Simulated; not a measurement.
Level of theory: DFT PBE, scalar-relativistic, plane waves, PAW. Each cell gets a short relaxation within its symmetry: 420 eV, a coarse mesh through Γ, smearing of 0.15 eV, at most 16 steps to 0.08 eV/Å and 0.8 GPa. Magnetic atoms start with parallel moments. Energies are free energies per atom, good to about 0.1 eV/atom between metallic cells, end volumes are rough, and groups of ends are read at 0.1 Å.

Two trial cells of FeBr4, not yet relaxed:

A.

Space group F-43m (No. 216). a = 8.631 Å, b = 8.631 Å, c = 8.631 Å, α = 90.00°, β = 90.00°, γ = 90.00°
```csv
atom,site,symmetry,x,y,z
Fe,4c,-43m,0.2500,0.2500,0.2500
Br,16e,.3m,0.3914,0.1086,0.3914
```

B.

Space group I4/mmm (No. 139). a = 4.900 Å, b = 4.900 Å, c = 11.800 Å, α = 90.00°, β = 90.00°, γ = 90.00°
```tsv
atom	site	symmetry	x	y	z
Fe	2a	4/mmm	0.0000	0.0000	0.0000
Br	4e	4mm	0.5000	0.5000	0.2970
Br	4c	mmm.	0.0000	0.5000	0.0000
```

Task: Which is lower as given, and which after relaxing?

Result: As given, B is lower by 0.69 eV/atom. Relaxed, A is lower by 0.16 eV/atom, so the order turns round. A goes from F-43m at 32.1 Å³/atom to F-43m at 55.7 Å³/atom and gains 0.89 eV/atom. B goes from I4/mmm at 28.3 Å³/atom to I4/mmm at 34.4 Å³/atom and gains 0.04 eV/atom. The closest pair in A goes from Fe–Br at 2.11 Å to Fe–Br at 2.28 Å. The closest pair in B goes from Fe–Br at 2.40 Å to Fe–Br at 2.30 Å. At the end: counting Br atoms around Fe (those within 1.25 times the shortest such distance or 1.15 times the sum of covalent radii; a plus sign parts nearer from farther groups), A has Fe 4 and B has Fe 2+4.

Weakly bound directions are ill-defined at this level, which has no dispersion term (F-43m, I4/mmm), and this can change margins and order among such cells. No Hubbard U is applied to the 3d shell of Fe. Other magnetic orders may lie lower.

Time and hardware: of two of the runs behind this (PBE cell relaxation; inputs of 5 atoms), the shorter took 49 s of wall time and the longer 88 s, on one thread of Arm Neoverse V2. Launch command: `dft run input.yaml --threads 1 --pin off --max-ram 2560MiB --backend cpu --events-out ev --progress --plain --runs-dir out`. The hosts were shared with other jobs. The program was a development build.
